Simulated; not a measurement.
## Electroresistance of ZrC/ZnO/HfC

Wanted: the change of resistance of ZrC/ZnO/HfC with the barrier's polarity. The lower electrode is ZrC rock salt(111), the upper one HfC rock salt(111); the barrier is ZnO wurtzite(0001) (whole bilayers). In the first transport cell, after relaxation, the nearest pair of electrode and barrier is C–O at 1.40 Å, along the normal, at the lower face and C–Zn at 2.01 Å, along the normal, at the upper one. All share a net of side 3.31 Å, which strains the lower electrode by -0.6 %, the upper one by +0.7 % and the barrier by +0.6 %, against typed lattice constants near PBE's. The first steps treat the bulk electrodes alone.

Program: an electronic-structure code. Level of theory: PBE DFT, plane waves, PAW files, in the first sound run; inputs show where later runs differ. Results are calculated unless marked as measured.

### 1. Starting point

It takes space group R-3m (No. 166, trigonal). The conventional cell has a = 3.310 Å, b = 3.310 Å, c = 8.193 Å, α = 90.00°, β = 90.00°, γ = 120.00°. Nearest to Zr lie 6 C at 2.35 Å. Nearest to C lie 6 Zr at 2.35 Å. Farther neighbours are not listed.

### 2. The strained electrode, electrode ZrC rock salt(111)

The electrode is held to the junction's net and relaxed along the normal; its spacing is used for the ideal lead layers.

The input, input.yaml:

```yaml
crystal:
  lattice:
    - [3.31, 0.0, 0.0]
    - [-1.655, 2.8665440865, 0.0]
    - [0.0, 0.0, 8.1930630822]
  atoms:
    - { symbol: Zr, position: [0.0, 0.0, 0.0] }
    - { symbol: C, position: [0.3333333333, 0.6666666667, 0.1666666667] }
    - { symbol: Zr, position: [0.6666666667, 0.3333333333, 0.3333333333] }
    - { symbol: C, position: [0.0, 0.0, 0.5] }
    - { symbol: Zr, position: [0.3333333333, 0.6666666667, 0.6666666667] }
    - { symbol: C, position: [0.6666666667, 0.3333333333, 0.8333333333] }
kpoints:
  mp_grid: { grid: [12, 12, 4] }
scf:
  occupations: { method: fermi_dirac, width: 0.1 }
  max_iter: 150
hamiltonian:
  xc: pbe
relax:
  f_tol: 0.01
  max_steps: 40
  cell: { fix: [a, b, angles] }
```

Command:

```bash
$ dft run input.yaml --threads 4 --pin off --max-ram 18432MiB --backend cpu --events-out ev --progress --plain --runs-dir out
```

Numbers of over 12 decimals in the logs are rounded to 6 here.

What it wrote:

```text
Engine: dft, aarch64-unknown-linux-gnu
Pseudopotentials: kind: paw
Pseudopotential: Zr, paw, valence charge 12, recommended cutoff 420 eV (normal), Zr.paw
Pseudopotential: C, paw, valence charge 4, recommended cutoff 420 eV (normal), C.paw
Functional definition: PBE
  parameter kappa = 0.804
  parameter beta = 0.066725
  exchange = pbe_x(kappa = kappa, mu = beta*pi^2/3)
  correlation = pbe_c(beta = beta)
Crystal: 6 atoms, lattice volume = 77.738 Å³
Basis set: ecut = 420 eV, 1539 PW (Γ), exchange–correlation on 48×48×120 points (8 copies of the dense FFT grid, shifted against one another)
Bands: 30, of which v1, the nominal top of the filled ones, is band 24 counted from 1 (23 counted from 0)
Symmetry: 36 space group operations
Space group: R-3m (ITA 166), of the structure as read, at distance tolerance 4.3e-5 Å
k-points: 69 of 576
Non-local potential: Zr, projectors of the file, l = 0: 3, l = 1: 2, l = 2: 2, l = 3: 2
Non-local potential: C, projectors of the file, l = 0: 2, l = 1: 2, l = 2: 1
PAW form: soft (Blöchl's): semilocal exchange-correlation on the pseudo side does not see the compensation charge
PAW one-centre angular grid: Zr, 590 points (default); XC on 64 Gauss nodes
PAW one-centre angular grid: C, 110 points (default); XC on 64 Gauss nodes
Initial density: superposition of atomic densities (neutral atoms: chi_scale 0, normalization atom), corrected by the library's trained network
Initial wavefunctions: pseudopotential atomic-orbital guess
Functional: x = pbe(κ = 0.804, μ = 0.219515), c = pbe(β = 0.066725)
SCF iter   1: F=—  HF=-13309.495014 eV  |F-HF|=—  |Δ(HF+E_count)|=         —  Δρ=1.26e-3  dr2=1.08e-3  ethr=1.77e-3  ⟨swp⟩=4.2  Hψ=8036  notcnv=0
preconditioner: auto → Kerker (q_TF=auto, 2.518 Å⁻¹)  [metal: Δε(μ)=0.047 eV  Ē_g=16.632 eV  σ=0.100 eV  W_gap=0.12  n_scr=24 (ndim 8)  ℏωp=27.3 eV  f_vac=0.000  D(μ)=0.89/eV (n_scr^D=2)]
SCF iter   2: F=—  HF=-13309.493276 eV  |F-HF|=—  |Δ(HF+E_count)|=   1.74e-3  Δρ=5.34e-4  dr2=7.36e-5  ethr=2.25e-6  ⟨swp⟩=2.0  Hψ=4249  notcnv=0
SCF iter   3: F=—  HF=-13309.493350 eV  |F-HF|=—  |Δ(HF+E_count)|=   7.36e-5  Δρ=2.28e-4  dr2=1.21e-5  ethr=1.53e-7  ⟨swp⟩=2.0  Hψ=2612  notcnv=0
SCF iter   4: F=—  HF=-13309.493363 eV  |F-HF|=—  |Δ(HF+E_count)|=   1.34e-5  Δρ=2.72e-5  dr2=4.63e-7  ethr=2.53e-8  ⟨swp⟩=2.9  Hψ=3563  notcnv=0
iter 5 did not close the SCF: its close was put off for the readings that it lacked (scf_convergence_deferred on its scf_iter line)
SCF iter   5: F=-13309.493363 eV  HF=-13309.493363 eV  |F-HF|=9.61e-9  |Δ(HF+E_count)|=   5.00e-9  Δρ=8.98e-6  dr2=4.26e-8  ethr=9.65e-10  ⟨swp⟩=2.0  Hψ=2875  notcnv=0
SCF iter   6: F=-13309.493363 eV  HF=-13309.493363 eV  |F-HF|=2.42e-10  |Δ(HF+E_count)|=   1.63e-8  Δρ=1.64e-6  dr2=9.11e-10  ethr=8.87e-11  ⟨swp⟩=2.0  Hψ=6660  notcnv=0
SCF 1 converged in 6 iterations: F = -13309.493363 eV  dr2 = 9.11e-10
  greatest PAW one-centre occupation: 0.996 electrons in one spin orbital (limit 2), on the Zr atom at site 4 (counted from 0), in its partial waves of l = 0
relax step   1: F+E_penalty+E_count = -13309.49336307 eV  Δ(F+E_penalty+E_count) = +0.000e0 eV  max|allowed force component| = 7.486e-26 eV/Å  Δτ_max = 0.0000 Å  P = +1.661 GPa  Ω = 77.738 Å³  fix = [a, b, alpha, beta, gamma]  reactions: a +2.746, b +2.746 GPa  (6 SCF iters, dr2 threshold 1.00e-7 eV, accepted)
Crystal: 6 atoms, lattice volume = 77.499 Å³
Basis set: ecut = 420 eV, 1515 PW (Γ), exchange–correlation on 48×48×120 points (8 copies of the dense FFT grid, shifted against one another)
Initial density: handed on by an earlier stage of this run
Initial wavefunctions: those handed on with the density
iter 1 solved again at ethr=6.34e-7 eV; its pass at ethr=3.10e-3 eV (dr2=3.04e-4 eV) is discarded
SCF iter   1: F=—  HF=-13309.493461 eV  |F-HF|=—  |Δ(HF+E_count)|=         —  Δρ=5.21e-4  dr2=2.54e-4  ethr=6.34e-7  ⟨swp⟩=2.0  Hψ=10287  notcnv=0
preconditioner: auto → Kerker (q_TF=auto, 2.519 Å⁻¹)  [metal: Δε(μ)=0.051 eV  Ē_g=16.640 eV  σ=0.100 eV  W_gap=0.13  n_scr=24 (ndim 8)  ℏωp=27.3 eV  f_vac=0.000  D(μ)=0.90/eV (n_scr^D=2)]
SCF iter   2: F=—  HF=-13309.493407 eV  |F-HF|=—  |Δ(HF+E_count)|=   5.34e-5  Δρ=1.49e-4  dr2=1.34e-5  ethr=5.30e-7  ⟨swp⟩=2.0  Hψ=2891  notcnv=0
SCF iter   3: F=—  HF=-13309.493405 eV  |F-HF|=—  |Δ(HF+E_count)|=   1.93e-6  Δρ=6.57e-5  dr2=2.34e-6  ethr=2.80e-8  ⟨swp⟩=2.3  Hψ=2700  notcnv=0
SCF iter   4: F=-13309.493405 eV  HF=-13309.493405 eV  |F-HF|=3.27e-9  |Δ(HF+E_count)|=   2.21e-7  Δρ=8.42e-6  dr2=5.02e-8  ethr=1.25e-9  ⟨swp⟩=4.0  Hψ=7287  notcnv=0
SCF 2 converged in 4 iterations: F = -13309.493405 eV  dr2 = 5.02e-8
relax step   2: F+E_penalty+E_count = -13309.49340501 eV  Δ(F+E_penalty+E_count) = -4.194e-5 eV  max|allowed force component| = 6.302e-26 eV/Å  Δτ_max = 0.0000 Å  P = +2.376 GPa  Ω = 77.499 Å³  energy of the carried Pulay correction = +2.984e-4 eV  fix = [a, b, alpha, beta, gamma]  (4 SCF iters, dr2 threshold 6.00e-7 eV, rejected (line search))
Crystal: 6 atoms, lattice volume = 77.649 Å³
iter 1 solved again at ethr=2.42e-7 eV; its pass at ethr=3.10e-3 eV (dr2=1.16e-4 eV) is discarded
SCF iter   1: F=—  HF=-13309.493638 eV  |F-HF|=—  |Δ(HF+E_count)|=         —  Δρ=3.24e-4  dr2=9.79e-5  ethr=2.42e-7  ⟨swp⟩=2.0  Hψ=10245  notcnv=0
preconditioner: auto → Kerker (q_TF=auto, 2.518 Å⁻¹)  [metal: Δε(μ)=0.053 eV  Ē_g=16.634 eV  σ=0.100 eV  W_gap=0.13  n_scr=24 (ndim 8)  ℏωp=27.3 eV  f_vac=0.000  D(μ)=0.90/eV (n_scr^D=2)]
SCF iter   2: F=—  HF=-13309.493617 eV  |F-HF|=—  |Δ(HF+E_count)|=   2.09e-5  Δρ=9.16e-5  dr2=4.94e-6  ethr=2.04e-7  ⟨swp⟩=2.0  Hψ=2891  notcnv=0
SCF iter   3: F=—  HF=-13309.493616 eV  |F-HF|=—  |Δ(HF+E_count)|=   1.10e-6  Δρ=4.00e-5  dr2=8.39e-7  ethr=1.03e-8  ⟨swp⟩=2.3  Hψ=2695  notcnv=0
SCF iter   4: F=—  HF=-13309.493616 eV  |F-HF|=—  |Δ(HF+E_count)|=   2.52e-8  Δρ=4.91e-6  dr2=1.69e-8  ethr=1.75e-9  ⟨swp⟩=2.9  Hψ=3807  notcnv=0
SCF iter   5: F=—  HF=-13309.493616 eV  |F-HF|=—  |Δ(HF+E_count)|=   1.78e-9  Δρ=9.51e-7  dr2=4.83e-10  ethr=3.53e-11  ⟨swp⟩=2.0  Hψ=2905  notcnv=0
SCF iter   6: F=-13309.493616 eV  HF=-13309.493616 eV  |F-HF|=3.64e-12  |Δ(HF+E_count)|=  8.19e-11  Δρ=1.51e-7  dr2=1.19e-11  ethr=1.00e-12  ⟨swp⟩=4.1  Hψ=7347  notcnv=0
SCF 3 converged in 6 iterations: F = -13309.493616 eV  dr2 = 1.19e-11
relax step   3: F+E_penalty+E_count = -13309.49361594 eV  Δ(F+E_penalty+E_count) = -2.529e-4 eV  max|allowed force component| = 1.213e-28 eV/Å  Δτ_max = 0.0000 Å  P = +1.927 GPa  Ω = 77.649 Å³  energy of the carried Pulay correction = +1.112e-4 eV  fix = [a, b, alpha, beta, gamma]  reactions: a +2.891, b +2.891 GPa  (6 SCF iters, accepted)
Initial wavefunctions: pseudopotential atomic-orbital guess (no wavefunctions were taken with the density)
iter 1 solved again at ethr=5.28e-8 eV; its pass at ethr=3.10e-3 eV (dr2=2.53e-5 eV) is discarded
SCF iter   1: F=—  HF=-13309.493504 eV  |F-HF|=—  |Δ(HF+E_count)|=         —  Δρ=4.70e-6  dr2=2.55e-9  ethr=5.28e-8  ⟨swp⟩=3.3  Hψ=13452  notcnv=0
eigensolver tolerance schedule: the retry pair's looser diagonalisation over-reported the residual by 9919.05 of it (diagonalisation noise at 0.20 of the residual, at the tolerance the schedule requests for it); recorded, not acted on — ethr = c·dr2/N_el stays at c = 1.0e-1
preconditioner: auto → Kerker (q_TF=auto, 2.518 Å⁻¹)  [metal: Δε(μ)=0.052 eV  Ē_g=16.635 eV  σ=0.100 eV  W_gap=0.13  n_scr=24 (ndim 8)  ℏωp=27.3 eV  f_vac=0.000  D(μ)=0.90/eV (n_scr^D=2)]
SCF iter   2: F=—  HF=-13309.493504 eV  |F-HF|=—  |Δ(HF+E_count)|=   4.36e-7  Δρ=2.53e-6  dr2=5.90e-10  ethr=5.32e-12  ⟨swp⟩=3.1  Hψ=4247  notcnv=0
SCF iter   3: F=-13309.493504 eV  HF=-13309.493504 eV  |F-HF|=3.64e-11  |Δ(HF+E_count)|=   2.39e-9  Δρ=3.19e-7  dr2=1.04e-11  ethr=1.00e-12  ⟨swp⟩=3.0  Hψ=8524  notcnv=0
SCF 4 converged in 3 iterations: F = -13309.493504 eV  dr2 = 1.04e-11
relax step   4: F+E_penalty+E_count = -13309.49350358 eV  Δ(F+E_penalty+E_count) = +1.124e-4 eV  max|allowed force component| = 8.363e-28 eV/Å  Δτ_max = 0.0000 Å  P = +1.925 GPa  Ω = 77.649 Å³  fix = [a, b, alpha, beta, gamma]  reactions: a +2.890, b +2.890 GPa  stress off target by 5.14e-3 GPa on what of the cell is left free  SCF on the basis re-selected at this cell (its energy is not comparable with the rows above)  (3 SCF iters)
basis re-selected at this cell: Δ(F+E_penalty+E_count) = +1.124e-4 eV, ΔP = -0.002 GPa vs the last step (what re-selecting the basis moved, of the pressure what is left beyond the Pulay correction that the steps carried, after the strain that the cell walked since its last selection, with what the two solves' SCF thresholds leave and, on support functions, any second-order correction that the steps lacked; it is no m [...]
SCF converged after 3 iterations
Free energy (F): -13309.493504 eV
Harris-Foulkes:  -13309.493504 eV  (|F-HF|=3.64e-11)
Internal energy: -13309.462892 eV  (E = F + TS)
E sigma→0 (E₀):  -13309.478198 eV
Entropy (-TS):   -0.030612 eV (-5.102 meV/atom)
Fermi energy:    14.931604 eV
--- Per-component energies (eV) ---
  E_band       = -143.602538
  E_kinetic    = 1268.387930
  E_local      = -1779.481890  (includes V_loc(G=0)·N_el)
  E_nonlocal   = 313.283900
  E_hartree    = 534.605539
  E_xc         = -634.556250
  E_vxc        = -758.673955  (∫ρ·V_xc dr)
  E_paw        = -9156.070534  (= ΣΔE_a)
  E_vpaw       = -256.329717  (= ΣTr[D̂ρ^β])
  E_aug_tail   = 0.000102  (compensation charges beyond the density's cutoff)
  E_ewald      = -3855.631689
  E_smearing   = -0.030612  (= −TS)
  E_closure    = -0.000000  (closes the sum)
  Σ components = -13309.493504   (vs F -13309.493504, Δ=0.00e0)
--- Forces (eV/Å), atoms counted from 1 ---
  atom   1  Zr    -0.00000000     0.00000000     0.00000000
  atom   2  C     -0.00000000     0.00000000     0.00000000
  atom   3  Zr    -0.00000000    -0.00000000    -0.00000000
  atom   4  C     -0.00000000     0.00000000     0.00000000
  atom   5  Zr    -0.00000000     0.00000000     0.00000000
  atom   6  C     -0.00000000    -0.00000000    -0.00000000
  max |Σ_I F_I| component: 1.84e-27 eV/Å
--- Stress (GPa, compression-positive) ---
        2.889760      -0.000000       0.000000
        0.000000       2.889760       0.000000
       -0.000000       0.000000      -0.005140
  P = ⅓ Tr σ = 1.9248 GPa (19.248 kbar)
--- Relaxed structure (3 steps of the walk, 2 accepted, 1 SCFs on fresh bases) ---
  F+E_penalty+E_count = -13309.49350358 eV   max|allowed force component| = 8.363e-28 eV/Å   (the final SCF, on the basis selected at the relaxed cell)
  cell:  # Å, volume = 77.6488 Å³
    - [3.310000, 0, 0]
    - [-1.655000, 2.866544, 0]
    - [0, 0, 8.183675]
  atoms:
    - { symbol: Zr, position: [0, 0, 0] }
    - { symbol: C, position: [0.333333, 0.666667, 0.166667] }
    - { symbol: Zr, position: [0.666667, 0.333333, 0.333333] }
    - { symbol: C, position: [0, 0, 0.5] }
    - { symbol: Zr, position: [0.333333, 0.666667, 0.666667] }
    - { symbol: C, position: [0.666667, 0.333333, 0.833333] }
```

The job ended after 5.7 s (4 threads of Arm Neoverse V2, shared host; peak memory 0.47 GiB; 22 s of CPU time).

The steps of the relaxation:

```tsv
step	energy less that of the first step (eV)	largest force component (eV/Å)	pressure (GPa)	volume (Å³)
1	0.0000	0.0000	1.66	77.74
2	0.0000	0.0000	2.38	77.50
3	-0.0003	0.0000	1.93	77.65
4*	-0.0001	0.0000	1.92	77.65
```

Relaxation steps marked * repeat the geometry before them on a plane-wave basis chosen anew for their cell, so energy and pressure can jump there. Relaxation step 2 was tried and not accepted.

Forces are held to the 36 operations that the run works with; a distortion that breaks them can't arise in this run.

```tsv
conventional cell, symmetrised	before	after	change
a (Å)	3.310	3.310	-0.0 %
b (Å)	3.310	3.310	-0.0 %
c (Å)	8.193	8.184	-0.1 %
volume (Å³/atom)	12.96	12.94	-0.1 %
```

The relaxed structure:

```xyz
6
Lattice="3.3100 0.0000 0.0000 -1.6550 2.8665 0.0000 0.0000 0.0000 8.1837" Properties=species:S:1:pos:R:3 pbc="T T T"
Zr    0.0000    0.0000    0.0000
C     0.0000    1.9110    1.3639
Zr    1.6550    0.9555    2.7279
C     0.0000    0.0000    4.0918
Zr    0.0000    1.9110    5.4558
C     1.6550    0.9555    6.8197
```

Numbers from this step:

| Property | Result |
| --- | --- |
| free energy | -13309.4935 eV |
| Fermi energy | 14.93 eV |
| pressure | 1.925 GPa |

### 3. Layer spacing of the electrode, electrode HfC rock salt(111)

System of this step: HfC. Symmetry: R-3m, No. 166, trigonal system. Conventional cell: a = 3.310 Å, b = 3.310 Å, c = 8.016 Å, α = 90.00°, β = 90.00°, γ = 120.00°. Nearest to Hf lie 6 C at 2.33 Å. C has 6 Hf at 2.33 Å nearest. Farther neighbours are not listed.

The electrode is held to the junction's net and relaxed along the normal; its spacing is used for the ideal lead layers.

input.yaml, the sections that differ from step 2:

```yaml
crystal:
  lattice:
    - [3.31, 0.0, 0.0]
    - [-1.655, 2.8665440865, 0.0]
    - [0.0, 0.0, 8.0163938998]
  atoms:
    - { symbol: Hf, position: [0.0, 0.0, 0.0] }
    - { symbol: C, position: [0.3333333333, 0.6666666667, 0.1666666667] }
    - { symbol: Hf, position: [0.6666666667, 0.3333333333, 0.3333333333] }
    - { symbol: C, position: [0.0, 0.0, 0.5] }
    - { symbol: Hf, position: [0.3333333333, 0.6666666667, 0.6666666667] }
    - { symbol: C, position: [0.6666666667, 0.3333333333, 0.8333333333] }
# kpoints, scf, hamiltonian, relax: as in step 2
```

What it wrote:

```text
[...]
Crystal: 6 atoms, lattice volume = 76.062 Å³
Basis set: ecut = 420 eV, 1515 PW (Γ), exchange–correlation on 48×48×108 points (8 copies of the dense FFT grid, shifted against one another)
Bands: 54, of which v1, the nominal top of the filled ones, is band 45 counted from 1 (44 counted from 0)
Symmetry: 36 space group operations
[...]
k-points: 69 of 576
[...]
SCF iter   1: F=—  HF=-47922.430280 eV  |F-HF|=—  |Δ(HF+E_count)|=         —  Δρ=1.68e-3  dr2=2.16e-3  ethr=1.77e-3  ⟨swp⟩=4.7  Hψ=11009  notcnv=0  defer=7
[...]
SCF iter   6: F=-47922.429908 eV  HF=-47922.429908 eV  |F-HF|=1.95e-8  |Δ(HF+E_count)|=   2.44e-7  Δρ=1.12e-5  dr2=7.42e-8  ethr=1.11e-10  ⟨swp⟩=6.1  Hψ=16450  notcnv=0
SCF 1 converged in 6 iterations: F = -47922.429908 eV  dr2 = 7.42e-8
[...]
relax step   1: F+E_penalty+E_count = -47922.42990772 eV  Δ(F+E_penalty+E_count) = +0.000e0 eV  max|allowed force component| = 1.461e-27 eV/Å  Δτ_max = 0.0000 Å  P = -1.778 GPa  Ω = 76.062 Å³  fix = [a, b, alpha, beta, gamma]  reactions: a -3.045, b -3.045 GPa  (6 SCF iters, dr2 threshold 1.00e-7 eV, accepted)
Crystal: 6 atoms, lattice volume = 76.395 Å³
[...]
SCF iter   5: F=-47922.428935 eV  HF=-47922.428935 eV  |F-HF|=9.84e-8  |Δ(HF+E_count)|=   1.81e-7  Δρ=1.31e-5  dr2=1.44e-7  ethr=6.67e-10  ⟨swp⟩=4.0  Hψ=14352  notcnv=0
SCF 2 converged in 5 iterations: F = -47922.428935 eV  dr2 = 1.44e-7
relax step   2: F+E_penalty+E_count = -47922.42893502 eV  Δ(F+E_penalty+E_count) = +9.727e-4 eV  max|allowed force component| = 4.980e-26 eV/Å  Δτ_max = 0.0000 Å  P = -2.769 GPa  Ω = 76.395 Å³  energy of the carried Pulay correction = -4.894e-4 eV  fix = [a, b, alpha, beta, gamma]  (5 SCF iters, dr2 threshold 6.00e-7 eV, rejected (line search))
Crystal: 6 atoms, lattice volume = 76.189 Å³
[...]
SCF iter   8: F=-47922.430021 eV  HF=-47922.430021 eV  |F-HF|=2.18e-11  |Δ(HF+E_count)|=  1.46e-11  Δρ=1.20e-7  dr2=6.92e-12  ethr=1.00e-12  ⟨swp⟩=5.4  Hψ=16015  notcnv=0
SCF 3 converged in 8 iterations: F = -47922.430021 eV  dr2 = 6.92e-12
relax step   3: F+E_penalty+E_count = -47922.43002051 eV  Δ(F+E_penalty+E_count) = -1.128e-4 eV  max|allowed force component| = 1.415e-28 eV/Å  Δτ_max = 0.0000 Å  P = -2.160 GPa  Ω = 76.189 Å³  energy of the carried Pulay correction = -1.877e-4 eV  fix = [a, b, alpha, beta, gamma]  reactions: a -3.239, b -3.239 GPa  (8 SCF iters, accepted)
[...]
SCF iter   5: F=-47922.430275 eV  HF=-47922.430275 eV  |F-HF|=0.00e0  |Δ(HF+E_count)|=  5.75e-10  Δρ=2.98e-7  dr2=1.42e-11  ethr=1.00e-12  ⟨swp⟩=5.1  Hψ=16908  notcnv=0
SCF 4 converged in 5 iterations: F = -47922.430275 eV  dr2 = 1.42e-11
relax step   4: F+E_penalty+E_count = -47922.43027523 eV  Δ(F+E_penalty+E_count) = -2.547e-4 eV  max|allowed force component| = 1.168e-28 eV/Å  Δτ_max = 0.0000 Å  P = -2.158 GPa  Ω = 76.189 Å³  fix = [a, b, alpha, beta, gamma]  reactions: a -3.238, b -3.238 GPa  stress off target by 3.34e-3 GPa on what of the cell is left free  SCF on the basis re-selected at this cell (its energy is not comparable with the rows above)  (5 SCF iters)
basis re-selected at this cell: Δ(F+E_penalty+E_count) = -2.547e-4 eV, ΔP = +0.002 GPa vs the last step (what re-selecting the basis moved, of the pressure what is left beyond the Pulay correction that the steps carried, after the strain that the cell walked since its last selection, with what the two solves' SCF thresholds leave and, on support functions, any second-order correction that the steps lacked; it is no m [...]
SCF converged after 5 iterations
Free energy (F): -47922.430275 eV
[...]
Internal energy: -47922.402883 eV  (E = F + TS)
E sigma→0 (E₀):  -47922.416579 eV
Entropy (-TS):   -0.027392 eV (-4.565 meV/atom)
Fermi energy:    19.915158 eV
[...]
--- Stress (GPa, compression-positive) ---
       -3.238335       0.000000      -0.000000
        0.000000      -3.238335       0.000000
       -0.000000       0.000000       0.003341
  P = ⅓ Tr σ = -2.1578 GPa (-21.578 kbar)
--- Relaxed structure (3 steps of the walk, 2 accepted, 1 SCFs on fresh bases) ---
[...]
cell:  # Å, volume = 76.1894 Å³
    - [3.310000, 0, 0]
    - [-1.655000, 2.866544, 0]
    - [0, 0, 8.029864]
  atoms:
    - { symbol: Hf, position: [0, 0, 0] }
    - { symbol: C, position: [0.333333, 0.666667, 0.166667] }
    - { symbol: Hf, position: [0.666667, 0.333333, 0.333333] }
    - { symbol: C, position: [0, 0, 0.5] }
    - { symbol: Hf, position: [0.333333, 0.666667, 0.666667] }
    - { symbol: C, position: [0.666667, 0.333333, 0.833333] }
```

Wall time 11 s (4 threads); peak memory 0.56 GiB.

Relaxation path:

```tsv
step	energy less that of the first step (eV)	largest force component (eV/Å)	pressure (GPa)	volume (Å³)
1	0.0000	0.0000	-1.78	76.06
2	0.0010	0.0000	-2.77	76.40
3	-0.0001	0.0000	-2.16	76.19
4*	-0.0004	0.0000	-2.16	76.19
```

Relaxation steps marked * repeat the geometry before them on a plane-wave basis chosen anew for their cell, so energy and pressure can jump there. Relaxation step 2 was tried and not accepted.

The run keeps the 36 symmetry operations that it works with, so distortions that break them were not tested.

```tsv
conventional cell, symmetrised	before	after	change
a (Å)	3.310	3.310	-0.0 %
b (Å)	3.310	3.310	-0.0 %
c (Å)	8.016	8.030	+0.2 %
volume (Å³/atom)	12.68	12.70	+0.2 %
```

The relaxed structure:

```cif
data_structure
_symmetry_space_group_name_H-M 'P 1'
_symmetry_Int_Tables_number 1
_cell_length_a 3.3100
_cell_length_b 3.3100
_cell_length_c 8.0299
_cell_angle_alpha 90.000
_cell_angle_beta 90.000
_cell_angle_gamma 120.000
_cell_volume 76.19
loop_
_atom_site_label
_atom_site_type_symbol
_atom_site_fract_x
_atom_site_fract_y
_atom_site_fract_z
_atom_site_occupancy
Hf1 Hf 0.00000 0.00000 0.00000 1
C2 C 0.33333 0.66667 0.16667 1
Hf3 Hf 0.66667 0.33333 0.33333 1
C4 C 0.00000 0.00000 0.50000 1
Hf5 Hf 0.33333 0.66667 0.66667 1
C6 C 0.66667 0.33333 0.83333 1
```

Numbers from this step:

```
free energy  : -47922.4303 eV
Fermi energy : 19.92 eV
pressure     : -2.158 GPa
```

The cell grew by 0.2 % in volume.

(Part 1 of 6 ends here.)

[Logs are printed without paths, hosts, clocks, repeated set-up lines and the standing remarks that a program may print on its own settings, such as how far it seeks lower states.]

[Hosts, paths, dates, database ids (printed as entryN), source tags and the programs' standing remarks are cut or masked in the printed files.]
